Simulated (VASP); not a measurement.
# PtS2 in VASP: a series of runs

The runs below take PtS2 through single point, with PBE+D3(BJ).

Program: VASP 6.6.1. These are calculated values, not measurements. Logs are shortened: lines on timing, memory, paths and dates and some standing lists are left out, and cuts for length are marked.

**1. The cell of the first run**

The cell holds a slab with vacuum, 6 atoms: a = 3.541 Å, b = 3.541 Å, c = 22.468 Å, α = 90.00°, β = 90.00°, γ = 120.00°.

The cell was built by a generator and needn't be a form met in nature.

**2. Single point, PBE+D3(BJ)**

INCAR

```
PREC     = Accurate       # precision mode
ENCUT    = 520            # plane-wave cutoff, eV
EDIFF    = 1E-6           # SCF threshold, eV
ISMEAR   = 0              # smearing method
SIGMA    = 0.05           # smearing width, eV
LREAL    = F              # projectors in reciprocal space
LASPH    = T              # aspherical terms in the spheres
NELM     = 100            # most SCF steps
ALGO     = Fast           # electronic algorithm
ISIF     = 2              # what is computed and relaxed
LWAVE    = F              # write WAVECAR
LCHARG   = F              # write CHGCAR
LDIPOL   = T            
IDIPOL   = 3            
DIPOL    = 0.5 0.5 0.394
GGA      = PE             # functional
IVDW     = 12             # dispersion correction
NBANDS   = 31             # bands
```

KPOINTS

```
regular mesh
0
Gamma
  9 9 1
```

POSCAR

```
PtS2
1.0
    3.5412330581      0.0000000000      0.0000000000
   -1.7706165290      3.0667977890      0.0000000000
    0.0000000000      0.0000000000     22.4677902592
Pt S
2 4
Direct
    0.0000000000      0.0000000000      0.2555635200
   -0.2222222222      0.2222222222      0.5325776392
    0.3333333333      0.6666666667      0.3108403207
    0.6666666667      0.3333333333      0.2002867193
    0.1111111111      0.8888888889      0.5878544399
    0.4444444444      0.5555555556      0.4773008385
```

Potentials or basis: VASP PAW PBE potentials, release 64 (Pt, S).

Command:

```bash
$ cat potpaw_PBE.64/Pt/POTCAR potpaw_PBE.64/S/POTCAR > POTCAR
$ mpirun -np 1 vasp_std > vasp.out
```

OUTCAR:

```text
PREC = Accurate
   ENCUT = 520
   EDIFF = 1E-6
   ISMEAR = 0
   LREAL = F
   LASPH = T
   NELM = 100
   ISIF = 2
   GGA = PE
   IVDW = 12
 IVDW          = 12

 ion  position               nearest neighbor table
   1  0.000  0.000  0.256-   3 2.39   4 2.39   3 2.39   4 2.39   4 2.39   3 2.39
   2  0.778  0.222  0.533-   6 2.39   5 2.39   6 2.39   5 2.39   5 2.39   6 2.39
   3  0.333  0.667  0.311-   1 2.39   1 2.39   1 2.39
   4  0.667  0.333  0.200-   1 2.39   1 2.39   1 2.39
   5  0.111  0.889  0.588-   2 2.39   2 2.39   2 2.39
   6  0.444  0.556  0.477-   2 2.39   2 2.39   2 2.39

  LATTYP: Found a hexagonal cell.
 ALAT       =     3.5412330581
 C/A-ratio  =     6.3446234378

  Lattice vectors:

 A1 = (   3.5412330581,   0.0000000000,   0.0000000000)
 A2 = (  -1.7706165290,   3.0667977890,   0.0000000000)
 A3 = (   0.0000000000,   0.0000000000,  22.4677902592)

Analysis of symmetry for initial positions (statically):
=====================================================================
 Subroutine PRICEL returns:
 Original cell was already a primitive cell.

 Routine SETGRP: Setting up the symmetry group for a
 hexagonal supercell.

 Subroutine GETGRP returns: Found  4 space group operations
 (whereof  2 operations were pure point group operations)
 out of a pool of 24 trial point group operations.

The static configuration has the point symmetry C_1h.
 The point group associated with its full space group is C_2h.

Analysis of symmetry for dynamics (positions and initial velocities):
=====================================================================
 Subroutine PRICEL returns:
 Original cell was already a primitive cell.

 Routine SETGRP: Setting up the symmetry group for a
 hexagonal supercell.

 Subroutine GETGRP returns: Found  4 space group operations
 (whereof  2 operations were pure point group operations)
 out of a pool of 24 trial point group operations.

The dynamic configuration has the point symmetry C_1h.
 The point group associated with its full space group is C_2h.

 Subroutine INISYM returns: Found  4 space group operations
 (whereof  2 operations are pure point group operations),
 and found     1 'primitive' translations

----------------------------------------------------------------------------------------

                                     Primitive cell

  volume of cell :     244.0057

  direct lattice vectors                    reciprocal lattice vectors
     3.541233058  0.000000000  0.000000000     0.282387514  0.163036507  0.000000000
    -1.770616529  3.066797789  0.000000000     0.000000000  0.326073015  0.000000000
     0.000000000  0.000000000 22.467790259     0.000000000  0.000000000  0.044508160

  length of vectors
     3.541233058  3.541233058 22.467790259     0.326073015  0.326073015  0.044508160

  position of ions in fractional coordinates (direct lattice)
     0.000000000  0.000000000  0.255563520
     0.777777778  0.222222222  0.532577639
     0.333333333  0.666666667  0.310840321
     0.666666667  0.333333333  0.200286719
     0.111111111  0.888888889  0.587854440
     0.444444444  0.555555556  0.477300838

  ion indices of the primitive-cell ions
   primitive index   ion index
                 1           1
                 2           2
                 3           3
                 4           4
                 5           5
                 6           6

----------------------------------------------------------------------------------------

 KPOINTS: regular mesh

Automatic generation of k-mesh.
 Grid dimensions read from file:
 generate k-points for:    9    9    1

 Generating k-lattice:

  Cartesian coordinates                     Fractional coordinates (reciprocal lattice)
     0.031376390  0.018115167  0.000000000     0.111111111  0.000000000  0.000000000
     0.000000000  0.036230335  0.000000000     0.000000000  0.111111111  0.000000000
     0.000000000  0.000000000  0.044508160     0.000000000  0.000000000  1.000000000

  Length of vectors
     0.036230335  0.036230335  0.044508160

  Shift w.r.t. Gamma in fractional coordinates (k-lattice)
     0.000000000  0.000000000  0.000000000

 Subroutine IBZKPT returns following result:
 ===========================================

 Found     25 irreducible k-points:

 Following reciprocal coordinates:
            Coordinates               Weight
  0.000000  0.000000  0.000000      1.000000
  0.111111  0.000000  0.000000      4.000000
 -0.111111  0.111111  0.000000      2.000000
  0.222222  0.000000  0.000000      4.000000
 -0.222222  0.222222  0.000000      2.000000
  0.333333  0.000000  0.000000      4.000000
[... 16 lines left out ...]
 -0.222222 -0.444444  0.000000      4.000000
  0.444444  0.333333  0.000000      4.000000
   k-points           NKPTS =     25   k-points in BZ     NKDIM =     25   number of bands    NBANDS=     31
   number of dos      NEDOS =    301   number of ions     NIONS =      6
   total plane-waves  NPLWV = 131712
   dimension x,y,z NGX =    28 NGY =   28 NGZ =  168
   dimension x,y,z NGXF=    56 NGYF=   56 NGZF=  336
   ions per type =               2   4
   NGX,Y,Z   is equivalent  to a cutoff of  13.14, 13.14, 12.43 a.u.
   NGXF,Y,Z  is equivalent  to a cutoff of  26.29, 26.29, 24.86 a.u.
 SYSTEM =  unknown system
   PREC   = accura    normal or accurate (medium, high low for compatibility)
   ISTART =      0    job   : 0-new  1-cont  2-samecut
   ICHARG =      2    charge: 1-file 2-atom 10-const
   ISPIN  =      1    spin polarized calculation?
   LNONCOLLINEAR =      F non collinear calculations
   LSORBIT =      F    spin-orbit coupling
   LASPH  =      T    aspherical Exc in radial PAW
   ENCUT  =  520.0 eV  38.22 Ry    6.18 a.u.   6.58  6.58 41.78*2*pi/ulx,y,z
   NELM   =    100;   NELMIN=  2; NELMDL= -5     # of ELM steps
   EDIFF  = 0.1E-05   stopping-criterion for ELM
   LREAL  =      F    real-space projection
   EDIFFG = 0.1E-04   stopping-criterion for IOM
   NSW    =      0    number of steps for IOM
   IBRION =     -1    ionic relax: 0-MD 1-quasi-New 2-CG
   NFREE  =      0    steps in history (QN), initial steepest desc. (CG)
   ISIF   =      2    stress and relaxation
   ISYM   =      2    0-nonsym 1-usesym 2-fastsym
   POTIM  = 0.5000    time-step for ionic-motion
   TEBEG  =    0.0;   TEEND  =   0.0 temperature during run
   PSTRESS=    0.0 pullay stress
   NELECT =      44.0000    total number of electrons
   NUPDOWN=      -1.0000    fix difference up-down
   EMIN   =  10.00;   EMAX   =-10.00  energy-range for DOS
   EFERMI =   0.00;   METHOD = LEGACY
   ISMEAR =     0;   SIGMA  =   0.05  broadening in eV -4-tet -1-fermi 0-gaus
   EFERMI_NEDOS =   21; number of points for ismear=-14 and -15
   IALGO  =     68    algorithm
   IMIX   =      4    mixing-type and parameters
     AMIX     =   0.40;   BMIX     =  1.00
     AMIX_MAG =   1.60;   BMIX_MAG =  1.00
  volume/ion in A,a.u.               =      40.67       274.44
  Fermi-wavevector in a.u.,A,eV,Ry     =   0.924895  1.747798 11.638840  0.855431
  Thomas-Fermi vector in A             =   2.050690
   LORBIT       =      0    0 simple, 1 ext, 2 COOP (PROOUT), +10 PAW based schemes
   GGA     = PE    functional components
   LHFCALC =     F    Hartree Fock is set to
   AEXX    =    0.0000 exact exchange contribution
   IVDW    =    12    specifies the selected vdW correction
   LEPSILON=     F    determine dielectric tensor
   LRPA    =     F    only Hartree local field effects (RPA)
 non-spin polarized calculation
 RMM-DIIS sequential band-by-band and
 Gauss-broadening in eV      SIGMA  =   0.05
  energy-cutoff  :      520.00
  volume of cell :      244.01
 maximum number of plane-waves:      6671
   NGX = 13   NGY = 13   NGZ = 83

 dipolmoment           0.000000      0.000000      0.000001 electrons x Angstroem

 number of electron      44.0000000 magnetization

 dipolmoment           0.000000      0.000000     -0.000005 electrons x Angstroem

 Free energy of the ion-electron system (eV)
  ---------------------------------------------------
  ext. energy  EPLUGINS =         0.00000000
  ---------------------------------------------------
  free energy    TOTEN  =       -30.89819382 eV

  energy without entropy =      -30.89819382  energy(sigma->0) =      -30.89819382

 E-fermi :  -0.3995     XC(G=0):  -5.4984

 val. band max:       -0.6640764271   @ k =   0.1111   0.1111   0.0000
 cond. band min:       0.8703815109   @ k =   0.2222   0.0000   0.0000
 fundamental gap:      1.5344579380
 Fermi energy:        -0.3994596772

 k-point     1 :       0.0000    0.0000    0.0000
  band No.  band energies     occupation
      1     -14.8960      2.00000
      2     -14.8720      2.00000
      3     -12.7143      2.00000
      4     -12.6545      2.00000
      5      -6.3858      2.00000
      6      -6.3845      2.00000
[... 23 lines left out ...]
     30       5.3959      0.00000
     31       5.4987      0.00000

 k-point     2 :       0.1111    0.0000    0.0000
  band No.  band energies     occupation
      1     -14.7418      2.00000
      2     -14.7175      2.00000
      3     -12.7440      2.00000
      4     -12.6886      2.00000
      5      -6.3877      2.00000
      6      -6.3655      2.00000
[... 23 lines left out ...]
     30       5.9420      0.00000
     31       6.0327      0.00000

 k-point     3 :      -0.1111    0.1111    0.0000
  band No.  band energies     occupation
      1     -14.7417      2.00000
      2     -14.7175      2.00000
      3     -12.7438      2.00000
      4     -12.6887      2.00000
      5      -6.3870      2.00000
      6      -6.3653      2.00000
[... 703 lines left out ...]
     30       7.6717      0.00000
     31       7.8250      0.00000

 k-point    24 :       0.4444    0.3333    0.0000
  band No.  band energies     occupation
      1     -13.1080      2.00000
      2     -13.0820      2.00000
      3     -12.9549      2.00000
      4     -12.9311      2.00000
      5      -6.6471      2.00000
      6      -6.6248      2.00000
[... 23 lines left out ...]
     30       7.5166      0.00000
     31       7.8430      0.00000

 [... further k-points ...]

------------------------ aborting loop because EDIFF is reached ----------------------------------------

 vacuum level on the upper side and lower side of the slab       (xc-potential included)        -0.215        -0.214

 Edisp (eV)   -1.84550

 E8    (eV) :    -0.7657

  FORCE on cell =-STRESS in cart. coord.  units (eV):
  Direction    XX          YY          ZZ          XY          YZ          ZX
  --------------------------------------------------------------------------------------
  -------------------------------------------------------------------------------------
  Total      -0.46604    -0.48290    -0.70223    -0.01461    -0.03412     0.05909
  in kB      -3.06008    -3.17082    -4.61093    -0.09591    -0.22400     0.38799
  external pressure =       -3.61 kB  Pullay stress =        0.00 kB

 VOLUME and BASIS-vectors are now :
 -----------------------------------------------------------------------------
  energy-cutoff  :      520.00
  volume of cell :      244.01
      direct lattice vectors                 reciprocal lattice vectors
     3.541233058  0.000000000  0.000000000     0.282387514  0.163036507  0.000000000
    -1.770616529  3.066797789  0.000000000     0.000000000  0.326073015  0.000000000
     0.000000000  0.000000000 22.467790259     0.000000000  0.000000000  0.044508160

 POSITION                                       TOTAL-FORCE (eV/Angst)
 -----------------------------------------------------------------------------------
      0.00000      0.00000      5.74195         0.009154     -0.005285      0.044095
      2.36082      0.68151     11.96584        -0.009154      0.005285     -0.044095
     -0.00000      2.04453      6.98390        -0.014961      0.008638     -0.004756
      1.77062      1.02227      4.50000        -0.006818      0.003936      0.043383
     -1.18041      2.72604     13.20779         0.006818     -0.003936     -0.043383
      0.59021      1.70378     10.72390         0.014961     -0.008638      0.004756
 -----------------------------------------------------------------------------------
    total drift:                               -0.000000      0.000000     -0.000168

  FREE ENERGIE OF THE ION-ELECTRON SYSTEM (eV)
  ---------------------------------------------------
  free  energy   TOTEN  =       -32.7436981819 eV

  energy  without entropy=      -32.7436981819  energy(sigma->0) =      -32.74369818

 vacuum level on the upper side and lower side of the slab         5.269         5.269
```

Wall time 2.4 min (1 thread of AMD EPYC 9R45 (Zen 5), shared host); peak memory 0.39 GiB.

What came out:

```yaml
Free_energy: -32.7437 eV
Largest_force: 0.045 eV/Å
Band_gap_on_the_k_mesh: 1.53 eV, indirect (least direct gap 1.63 eV)
Dispersion_energy_per_atom: -0.308 eV
```

Forces in eV/Å, atoms in the order of the input:
```
Pt   0.009 -0.005  0.044
Pt  -0.009  0.005 -0.044
S   -0.015  0.009 -0.005
S   -0.007  0.004  0.043
S    0.007 -0.004 -0.043
S    0.015 -0.009  0.005
```

Caveat: spin-orbit coupling is left out, which moves the levels of the heavy elements.

**3. Single point, PBE+D3(BJ)**

INCAR

```
SYSTEM = PtS2
ALGO = Fast
DIPOL = 0.5 0.5 0.382
EDIFF = 1E-6
ENCUT = 520
GGA = PE
IDIPOL = 3
ISIF = 2
ISMEAR = 0
IVDW = 12
LASPH = .TRUE.
LCHARG = .TRUE.
LDIPOL = .TRUE.
LELF = .TRUE.
LREAL = .FALSE.
LVACPOTAV = .TRUE.
LVHAR = .TRUE.
LWAVE = .FALSE.
NBANDS = 31
NELM = 100
PREC = Accurate
SIGMA = 0.05
```

KPOINTS

```
k-points
0
G
  9 9 1
  0 0 0
```

POSCAR

```
PtS2
1.0
    3.5412330581      0.0000000000      0.0000000000
   -1.7706165290      3.0667977890      0.0000000000
    0.0000000000      0.0000000000     22.4677902592
Pt S
2 4
Direct
    0.0000000000      0.0000000000      0.2555635200
    0.2222222222     -0.2222222222      0.5089883145
    0.3333333333      0.6666666667      0.3108403207
    0.6666666667      0.3333333333      0.2002867193
    0.5555555556      0.4444444444      0.5642651152
    0.8888888889      0.1111111111      0.4537115138
```

Potentials or basis: VASP PAW PBE potentials, release 64 (Pt, S).

Command:

```bash
$ cat potpaw_PBE.64/Pt/POTCAR potpaw_PBE.64/S/POTCAR > POTCAR
$ mpirun -np 1 vasp_std > vasp.out
```

It took 2.5 min on 1 thread of AMD EPYC 9R45 (Zen 5), shared host; peak memory 0.39 GiB.

The run converged. Its results:

| Item | Value |
| --- | --- |
| Free energy | -32.8180 eV |
| Largest force | 0.082 eV/Å |
| Band gap on the k mesh | 1.35 eV, indirect (least direct gap 1.47 eV) |
| Dispersion energy per atom | -0.322 eV |
| Ionisation potential of the upper face | 6.02 eV |

Forces in eV/Å, atoms in the order of the input:
```
Pt  -0.011  0.006  0.081
Pt   0.011 -0.006 -0.081
S    0.005 -0.003 -0.020
S    0.001 -0.001  0.037
S   -0.001  0.001 -0.037
S   -0.005  0.003  0.020
```

Levels at points of the mesh, in eV from the valence-band top:
```
           k point  band 18  band 19  band 20  band 21  band 22  band 23  band 24  band 25  band 26  band 27
(0.00, 0.00, 0.00)    -0.60    -0.57    -0.55    -0.52    -0.45     2.85     2.90     2.94     2.98     5.18
```

Caveat: spin-orbit coupling is left out, which moves the levels of the heavy elements.
